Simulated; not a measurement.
## Charge transition levels of Ge started on a N site in zincblende BN

Supercell of 64 atoms (a = 7.212 Å, b = 7.212 Å, c = 7.212 Å, α = 90.00°, β = 90.00°, γ = 90.00°), the single k point (¼, ¼, ¼) without its symmetry partners, the program with PAW and plane waves, without spin–orbit coupling. Each charge state was relaxed with PBEsol; other functionals are single points on PBEsol atoms; where several starts ran, each row takes the lowest. The valence top and gap of the host come from its small cell on a dense mesh, with the band extrema sought between the mesh points, lined up by the mean potential. Energies hold the monopole and alignment terms (assumed dielectric constant 7.1) and put the Fermi level at the host's valence top.

PBEsol (host gap 4.30 eV):

| charge | energy less that of q = +1 (eV) | moment (μB) | nearest atoms to the placed atom or the middle of the vacant sites (Å) |
| --- | --- | --- | --- |
| +1 | 0.000 | 0 (no spin) | B 1.80, B 1.81, B 1.92, B 1.94 |
| 0 | 1.562 | 1.0 | B 1.81, B 1.81, B 1.86, B 1.87 |
| −1 | 4.185 | 0 (no spin) | B 1.81, B 1.81, B 1.81, B 1.81 |

(1) Where do the PBEsol transition levels lie? A level (q/q′) is [E(q′) − E(q)]/(q − q′).

HSE06 (host gap 5.80 eV):

```
charge  energy less that of q = +1 (eV)  moment (μB)  nearest atoms to the placed atom or the middle of the vacant sites (Å)
    +1                            0.000  0 (no spin)                                          B 1.80, B 1.81, B 1.92, B 1.94
     0                            2.179          1.0                                          B 1.81, B 1.81, B 1.86, B 1.87
    −1                            5.542  0 (no spin)                                          B 1.81, B 1.81, B 1.81, B 1.81
```

(2) Where do the HSE06 transition levels lie? A level (q/q′) is [E(q′) − E(q)]/(q − q′).

(3) By HSE06 the formation energies against the elements at the valence top are 11.25 eV (q = +1), 13.43 eV (q = 0), 16.80 eV (q = −1). Which of these states is stable with the Fermi level 4.35 eV above the valence top?

Answers

(1) Among the charges computed, from the valence top: (+1/0) at 1.56 eV; (0/−1) at 2.62 eV.

(2) Among the charges computed, from the valence top: (+1/0) at 2.18 eV; (0/−1) at 3.36 eV.

(3) E(q) + q·E_F gives 15.60 eV (q = +1), 13.43 eV (q = 0), 12.45 eV (q = −1), so q = −1 (charges beyond the list could lie lower).

Germanium on the nitrogen site is amphoteric and deep: both functionals put the two levels in the middle part of the gap, with the neutral state favoured between them among the charges computed. Ge has one valence electron fewer than N, so the negative state fills the bonding shell, while the neutral and positive states leave one and two holes in it. These orbitals probably lie far above the valence top because Ge 4p is much higher in energy than the N 2p states that form the band edge. The acceptor level at 3.36 eV in HSE06 therefore rules out useful hole doping by this centre.

The spread of the listed Ge–B distances shrinks as the holes are filled, which suggests a Jahn–Teller distortion of a t2-like shell. All these contacts are short for Ge–B bonds, and the misfit of a large atom in a stiff lattice helps explain the very high formation energies. A triplet with two holes could lie below the positive state computed here, which would raise the (+1/0) level.

Cost: 12 of the runs behind this (inputs of 2 to 64 atoms) took 0.5 s to 12 min of wall time each (median 13 s), on 2 to 8 threads of Arm Neoverse V2 (where recorded), plus one NVIDIA GB200 or GB300 GPU for 8 of the runs. For example: PBEsol single point (3 runs, 2 to 12 atoms), 0.5 to 3.6 s each on 7 to 8 threads, plus one NVIDIA GB300 GPU for one of the runs; PBEsol relaxation (2 runs, 64 atoms), 4.3 to 18 s each on one NVIDIA GB200 or GB300 GPU, with 8 threads; HSE06 single point (6 runs, 2 to 64 atoms), 5.8 s to 12 min each on 2 to 8 threads, plus one NVIDIA GB200 or GB300 GPU for 4 of the runs. Launch command of the longest: `dft run in.yaml --threads 8 --pin off --max-ram 118750MiB --runs-dir r --events-out ev --progress --plain --backend cuda --devices 0,`. The times give a sense of scale, and aren't a controlled comparison. Some machines were shared with other jobs. The program was a development build.
